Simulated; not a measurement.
# TlBr: the cell at several levels of theory

An exercise on one series of results from a longer session: the logs are not shown, and one member is left open.

Program: an electronic-structure code. PAW datasets, plane waves, zero pressure. Computed, not measured; no magnetism was allowed, and the structure may never have been made.

## The system as given

This is the cell as the run starts from it, not yet at rest; its lengths are not the crystal's.

The symmetry is Fm-3m (No. 225, cubic); conventional cell a = 5.413 Å, 19.82 Å³ an atom. Near Tl stand 6 Br at 2.71 Å; near Br stand 6 Tl at 2.71 Å.

As a file:

```xyz
2
Lattice="0.0000 2.7065 2.7065 2.7065 0.0000 2.7065 2.7065 2.7065 0.0000" Properties=species:S:1:pos:R:3 pbc="T T T"
Tl    0.0000    0.0000    0.0000
Br    2.7065    2.7065    2.7065
```

The first run:

Input file input.yaml:

```yaml
crystal:
  lattice:
    - [0.0, 2.706458, 2.706458]
    - [2.706458, 0.0, 2.706458]
    - [2.706458, 2.706458, 0.0]
  atoms:
    - { symbol: Tl, position: [0.0, 0.0, 0.0] }
    - { symbol: Br, position: [0.5, 0.5, 0.5] }
kpoints:
  mp_grid: { grid: [8, 8, 8] }
hamiltonian:
  xc: pbe
scf:
  occupations: { method: fermi_dirac, width: 0.02 }
relax:
  f_tol: 0.005
  cell: {}
```

On the command line:

```
$ dft run input.yaml --threads 2 --pin off --max-ram 2211MiB --backend cpu --events-out ev --progress --plain --runs-dir out
```

Steps of the session up to this table: Relaxing with PBE; Relaxation with r2SCAN; PBEsol: cell and atoms; Relaxation with LDA; Relaxing with HSE06.

One of the session's tables, all rows but one given; the rest of the session is left out.

```
 level  a (Å)  volume (Å³/atom)
   PBE      ?                 ?
r2SCAN  6.681            37.284
PBEsol  6.560            35.284
   LDA  6.423            33.120
 HSE06  6.759            38.598
```

**Question.** Estimate the row for PBE.

As computed: a (Å): 6.771; volume (Å³/atom): 38.812. In the column «a (Å)» it is the highest.

LDA gives the smallest cell and PBE the largest; they differ by 17.2 % in volume, a mean of 5.4 % in length. The meshes differ: PBE 8×8×8, r2SCAN 6×6×6, PBEsol 6×6×6, LDA 6×6×6, HSE06 4×4×4.

Wall times with 2 atoms in the input: PBEsol relaxation, 3.4 s; LDA relaxation, 3.5 s; r2SCAN relaxation, 6.9 s; PBE relaxation, 7.7 s; HSE06 relaxation, 33 s. They ran on 2 threads of Arm Neoverse V1. This isn't a like-for-like benchmark. The hosts were shared, so the times are rough. The program was a development build.
